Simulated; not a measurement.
Crystal: GePd.

```xyz
2
Lattice="3.1717 0.0000 0.0000 0.0000 3.1717 0.0000 0.0000 0.0000 3.1717" Properties=species:S:1:pos:R:3 pbc="T T T"
Ge    0.0000    0.0000    0.0000
Pd    1.5858    1.5858    1.5858
```

The cell was built by a generator and needn't be a form met in nature.

Program: an electronic-structure code. Alike in all runs: potentials or basis built-in PAW; no spin polarisation; cell as given; smearing fermi-dirac 0.05 eV.

**Question.** Order these runs on this cell by their pressure, lowest first.
A. level PBE; k mesh 8 × 8 × 8; cutoff (eV) 420; mesh quality not flagged
B. level PBE; k mesh 5 × 5 × 5; cutoff (eV) 420; points for each segment of the path 14; mesh quality coarse
C. level r2SCAN; k mesh 5 × 5 × 5; cutoff (eV) 500; points for each segment of the path 14; mesh quality coarse
D. level PBEsol; k mesh 5 × 5 × 5; cutoff (eV) 420; points for each segment of the path 14; mesh quality coarse
E. level LDA; k mesh 5 × 5 × 5; cutoff (eV) 420; points for each segment of the path 14; mesh quality coarse

**Answer.** E (-11.4 GPa), D (-7.9 GPa), C (-5.0 GPa), B (-1.4 GPa), A (0.3 GPa).

Caveats: some runs use coarse meshes; the PAW data sets come from PBE, with cores solved anew for the run's functional, which leaves a small shift of forces and pressure (some runs).

Not every run made on this cell is shown here.

Wall times with 2 atoms in the input: PBE single point, 0.91 s on one thread; PBE band structure, 1.1 s on 2 threads; PBEsol band structure, 1.2 s on 2 threads; LDA band structure, 1.6 s on 2 threads; r2SCAN band structure, 2 s on 2 threads. They ran on Arm Neoverse V1 or Intel Xeon at 2.3 GHz. Each time covers all that its run computed. The hosts were shared, and the program was a development build.
